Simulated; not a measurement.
A calculation with the unnamed code. Plane-wave DFT: natural occupations of the f shells on orthogonalised atomic orbitals at the end of the run, rising, by spin; atoms or cell relaxed as the task says.

```
cell
1.0
     4.2973   -4.2973    0.0000
    -4.2973   -4.2973    0.0000
     0.0000    0.0000  -10.2416
Gd Au Si
4 8 8
Direct
  0.0000 0.5000 0.5000
  0.5000 0.5000 0.0000
  0.5000 0.0000 0.5000
  0.0000 0.0000 0.0000
  0.7500 0.2500 0.2500
  0.2500 0.2500 0.7500
  0.2500 0.7500 0.2500
  0.7500 0.7500 0.7500
  0.2500 0.2500 0.2500
  0.7500 0.2500 0.7500
  0.7500 0.7500 0.2500
  0.2500 0.7500 0.7500
  0.0000 0.0000 0.6129
  0.5000 0.0000 0.1129
  0.5000 0.5000 0.6129
  0.0000 0.5000 0.1129
  0.0000 0.0000 0.3871
  0.5000 0.0000 0.8871
  0.5000 0.5000 0.3871
  0.0000 0.5000 0.8871
```

Starting moments (μB): Gd number 1 7.6, Gd number 2 7.6, Gd number 3 7.6, Gd number 4 7.6; others 0.

cell charge: 0 e
spin: collinear
scf start: atoms
lower state search: off
functional: PBE
wave cutoff: 420 eV
k mesh: 4, 4, 2
k shift: 0.5, 0.5, 0.5 mesh steps
gaussian smearing: 0.05 eV
task: single point

Task: How are the f shells occupied at the end?

Result: 

| shell atom | shell element | shell spin | shell occupation 1 (e) | shell occupation 2 (e) | shell occupation 3 (e) | shell occupation 4 (e) | shell occupation 5 (e) | shell occupation 6 (e) | shell occupation 7 (e) |
| --- | --- | --- | --- | --- | --- | --- | --- | --- | --- |
| 1 | Gd | up | 1 | 1 | 1 | 1 | 1 | 1 | 1 |
| 1 | Gd | down | 0.01 | 0.01 | 0.01 | 0.03 | 0.04 | 0.04 | 0.06 |
| 2 | Gd | up | 1 | 1 | 1 | 1 | 1 | 1 | 1 |
| 2 | Gd | down | 0.01 | 0.01 | 0.01 | 0.03 | 0.04 | 0.04 | 0.06 |
| 3 | Gd | up | 1 | 1 | 1 | 1 | 1 | 1 | 1 |
| 3 | Gd | down | 0.01 | 0.01 | 0.01 | 0.03 | 0.04 | 0.04 | 0.06 |
| 4 | Gd | up | 1 | 1 | 1 | 1 | 1 | 1 | 1 |
| 4 | Gd | down | 0.01 | 0.01 | 0.01 | 0.03 | 0.04 | 0.04 | 0.06 |

Caveats: Gd without a U keeps its half-filled shell, but its 4f levels lie too near the Fermi level; occupations loosely converged; open f or d shells may hold a state above the lowest.

Wall time of the runs: PBE single point (20 atoms), 8.7 s; PBE cell relaxation (2 runs, 5 atoms), 13 to 30 s each. They ran on 8 threads of Arm Neoverse V2. Launch command: `dft run input.yaml --threads 8 --pin off --max-ram 14336MiB --backend cpu --events-out ev --progress --plain --runs-dir out`. This isn't a like-for-like benchmark. The hosts were shared, so the times are rough. The program was a development build.
